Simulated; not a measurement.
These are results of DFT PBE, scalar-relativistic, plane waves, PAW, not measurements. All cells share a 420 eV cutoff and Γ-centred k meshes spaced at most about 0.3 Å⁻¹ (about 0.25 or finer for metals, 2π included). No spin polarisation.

These are static total energies at zero pressure.

Two relaxed structures of Sn3C2:

1.

```
CELL_PARAMETERS angstrom
3.45877 0.00000 0.00000
-1.72938 2.99538 0.00000
0.00000 0.00000 8.22734
ATOMIC_POSITIONS crystal
Sn 0.00000 0.00000 0.00000
Sn 0.33333 0.66667 0.66847
Sn 0.66667 0.33333 0.33153
C 0.33333 0.66667 0.17500
C 0.66667 0.33333 0.82500
```

2.

```
CELL_PARAMETERS angstrom
3.33415 0.00000 0.00000
0.00000 3.33415 0.00000
0.00000 0.00000 8.00380
ATOMIC_POSITIONS crystal
Sn 0.00000 0.00000 0.50000
Sn 0.00000 0.50000 0.15047
Sn 0.50000 0.00000 0.84953
C 0.00000 0.50000 0.84952
C 0.50000 0.00000 0.15048
```

Question: Which form is favoured at zero pressure, and by what margin per atom?

Answer: Cell 1 is lower, by 201 meV/atom. Cell 1 has space group P-3m1 (No. 164), 17.0 Å³/atom and no gap on its mesh; cell 2 has space group P-4m2 (No. 115), 17.8 Å³/atom and no gap. Counting C atoms around Sn (those within 1.25 times the shortest such distance or 1.15 times the sum of covalent radii, 1.27 where that leaves under three; the shortest distance is added where it exceeds 1.18 times the sum of covalent radii; a slash parts the counts of unlike sites), cell 1 has Sn 3/6 and cell 2 has Sn 4 from 3.3 Å/5. The denser one is the lower, and pressure would at first widen the difference. Even the lower one lies +1.02 eV/atom against the reference forms of the elements (uncorrected), so neither is stable at this level. In cell 1, Sn on a site of symmetry -3m is surrounded by 6 C at 2.46 Å; Sn on a site of symmetry 3m has 3 C at 2.38 Å; around C lie 6 Sn at 2.38–2.46 Å. In cell 2, Sn on a site of symmetry -4m2 is surrounded by 4 C at 3.26 Å and 8 Sn at 3.26–3.33 Å; Sn on a site of symmetry 2mm is surrounded by 5 C at 2.36–2.41 Å and 10 Sn at 3.26–3.37 Å; C is surrounded by 5 Sn at 2.36–2.41 Å and 2 Sn at 3.26 Å. Both come from invented guesses. The lowest form computed isn't among them: it has space group P6/mmm (No. 191), 21.0 Å³/atom and lies 257 meV/atom below the best shown.

Cells relaxed within their symmetry can be saddle points. Some types were kept out of the candidates beforehand, so the set may lack a known form.
